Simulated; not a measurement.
Computed with DFT PBE, scalar-relativistic, plane waves, PAW. Settings: cutoff 420 eV, Γ-centred meshes spaced at most about 0.3 Å⁻¹, and about 0.25 Å⁻¹ or finer for metals (2π included), Gaussian smearing. No spin polarisation in the final relaxations.

These are static total energies at zero pressure. All come from trial cells, and lower structures may exist.

**Question.** Order these relaxed structures of Mg₃SeO by energy, lowest first, with the energy over the lowest of them.
A.

```cif
data_structure
_symmetry_space_group_name_H-M 'R32:H'
_symmetry_Int_Tables_number 155
_cell_length_a 5.6941
_cell_length_b 5.6941
_cell_length_c 12.5703
_cell_angle_alpha 90.000
_cell_angle_beta 90.000
_cell_angle_gamma 120.000
_cell_volume 352.96
loop_
_atom_site_label
_atom_site_type_symbol
_atom_site_symmetry_multiplicity
_atom_site_Wyckoff_symbol
_atom_site_fract_x
_atom_site_fract_y
_atom_site_fract_z
_atom_site_occupancy
Mg1 Mg 9 e 0.33333 0.99948 0.16667 1
Se1 Se 3 a 0.00000 0.00000 0.00000 1
O1 O 3 b 0.33333 0.66667 0.16667 1
```

B.

```cif
data_structure
_symmetry_space_group_name_H-M 'P4mm'
_symmetry_Int_Tables_number 99
_cell_length_a 4.1084
_cell_length_b 4.1084
_cell_length_c 6.9363
_cell_angle_alpha 90.000
_cell_angle_beta 90.000
_cell_angle_gamma 90.000
_cell_volume 117.07
loop_
_atom_site_label
_atom_site_type_symbol
_atom_site_symmetry_multiplicity
_atom_site_Wyckoff_symbol
_atom_site_fract_x
_atom_site_fract_y
_atom_site_fract_z
_atom_site_occupancy
Mg1 Mg 2 c 0.50000 0.00000 0.32550 1
Mg2 Mg 1 b 0.50000 0.50000 0.93549 1
Se1 Se 1 b 0.50000 0.50000 0.56445 1
O1 O 1 a 0.00000 0.00000 0.28665 1
```

C.

```cif
data_structure
_symmetry_space_group_name_H-M 'Pm-3m'
_symmetry_Int_Tables_number 221
_cell_length_a 4.4365
_cell_length_b 4.4365
_cell_length_c 4.4365
_cell_angle_alpha 90.000
_cell_angle_beta 90.000
_cell_angle_gamma 90.000
_cell_volume 87.32
loop_
_atom_site_label
_atom_site_type_symbol
_atom_site_symmetry_multiplicity
_atom_site_Wyckoff_symbol
_atom_site_fract_x
_atom_site_fract_y
_atom_site_fract_z
_atom_site_occupancy
Mg1 Mg 3 c 0.00000 0.50000 0.50000 1
Se1 Se 1 a 0.00000 0.00000 0.00000 1
O1 O 1 b 0.50000 0.50000 0.50000 1
```

D.

```cif
data_structure
_symmetry_space_group_name_H-M 'P-62m'
_symmetry_Int_Tables_number 189
_cell_length_a 5.6058
_cell_length_b 5.6058
_cell_length_c 4.8018
_cell_angle_alpha 90.000
_cell_angle_beta 90.000
_cell_angle_gamma 120.000
_cell_volume 130.68
loop_
_atom_site_label
_atom_site_type_symbol
_atom_site_symmetry_multiplicity
_atom_site_Wyckoff_symbol
_atom_site_fract_x
_atom_site_fract_y
_atom_site_fract_z
_atom_site_occupancy
Mg1 Mg 3 g 0.65515 0.00000 0.50000 1
Se1 Se 1 a 0.00000 0.00000 0.00000 1
O1 O 1 b 0.00000 0.00000 0.50000 1
```

**Answer.** B (0 meV/atom), A (79 meV/atom), C (113 meV/atom), D (579 meV/atom). Forms: B P4mm; A R32; C antiperovskite type, Pm-3m; D P-62m. Counting O or Se atoms around Mg (for each partner element, those within 1.25 times its shortest distance or 1.15 times the sum of covalent radii, where it is the nearest in units of that sum or under 1.3; a plus sign parts groups by distance over the sum of covalent radii; a slash parts the counts of unlike sites): B has Mg 1/4; A has Mg 1+2; C has Mg 6; D has Mg 1+2.

Cells relaxed within their symmetry can be saddle points. Some types were kept out of the candidates beforehand, so the set may lack a known form.

Cost: 4 of the runs behind this (PBE cell relaxation; inputs of 5 atoms) needed 41 s to 6.6 min of wall time each, on one thread of Intel Xeon at 2.5 GHz (Skylake/Cascade Lake). Launch command: `dft run input.yaml --threads 1 --pin off --max-ram 2560MiB --backend cpu --events-out ev --progress --plain --runs-dir out`. The hosts were shared with other jobs. The program was a development build.
